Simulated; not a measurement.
## CsCl-type LuSb

Method: PBE, scalar-relativistic; no spin polarisation; PAW, 420 eV, Γ-centred 10×10×10 mesh, 0.05 eV Gaussian smearing; PAW files: the program's generated set soft_2.

```cif
data_structure
_symmetry_space_group_name_H-M 'Pm-3m'
_symmetry_Int_Tables_number 221
_cell_length_a 3.7405
_cell_length_b 3.7405
_cell_length_c 3.7405
_cell_angle_alpha 90.000
_cell_angle_beta 90.000
_cell_angle_gamma 90.000
_cell_volume 52.33
loop_
_atom_site_label
_atom_site_type_symbol
_atom_site_symmetry_multiplicity
_atom_site_Wyckoff_symbol
_atom_site_fract_x
_atom_site_fract_y
_atom_site_fract_z
_atom_site_occupancy
Lu1 Lu 1 a 0.00000 0.00000 0.00000 1
Sb1 Sb 1 b 0.50000 0.50000 0.50000 1
```

This is a trial structure: such lanthanide and actinide compounds mostly take the rock-salt structure.

The cell above was scaled in volume, its shape and atoms being fixed by the lattice's symmetry. Energies are counted from the cell above.

| V (Å³/atom) | ΔE (meV/atom) | P (GPa) |
| --- | --- | --- |
| 24.73 | 17.2 | 4.1 |
| 25.12 | 8.7 | 2.8 |
| 25.64 | ? | ? |
| 26.17 | 0.0 | -0.1 |
| 26.69 | 2.3 | -1.3 |
| 27.21 | 8.5 | -2.5 |
| 28.00 | 24.2 | -3.9 |
| 28.78 | 46.6 | -5.2 |

Task: Fill in the withheld row.

Result: ΔE (meV/atom): 2.0, P (GPa): 1.3.

Task: What do the points give for the equilibrium volume, the bulk modulus and its pressure derivative (third-order Birch–Murnaghan)?

Result: V0 = 26.14 Å³/atom, B0 = 66 GPa, B0′ = 4.2.

B0·V0 = 65.9 GPa × 26.14 Å³ = 10.74 eV/atom sets the scale: near the minimum ΔE ≈ ½ B0 V0 x², with x = V/V0 − 1, and a pressure of 0.7 GPa squeezes the volume by about 1 %. At the ends of the curve: x = −5.4 % predicts 15.6 meV/atom and the run gives 17.2; x = +10.1 % predicts 55.1 meV/atom and the run gives 46.6. Compression costs more and expansion less than the parabola says, since the crystal stiffens as it shrinks; B0′ measures that.

Scalar-relativistic only: spin–orbit splittings of the heavy atoms' levels are missing. A displaced or strained copy of the relaxed cell lay 1.5 meV/atom lower, so the structure isn't a true minimum at this level, unless the mesh, which matters in a metal, makes it so.

Time and hardware: 10 of the runs behind this (PBE single point; inputs of 2 atoms) took 3.2 to 15 s of wall time each (median 3.3 s), on 2 threads of Arm Neoverse V1. Launch command: `dft run input.yaml --threads 2 --pin off --max-ram 2662MiB --backend cpu --events-out ev --progress --plain --runs-dir out`. The hosts were shared with other jobs. The program was a development build.
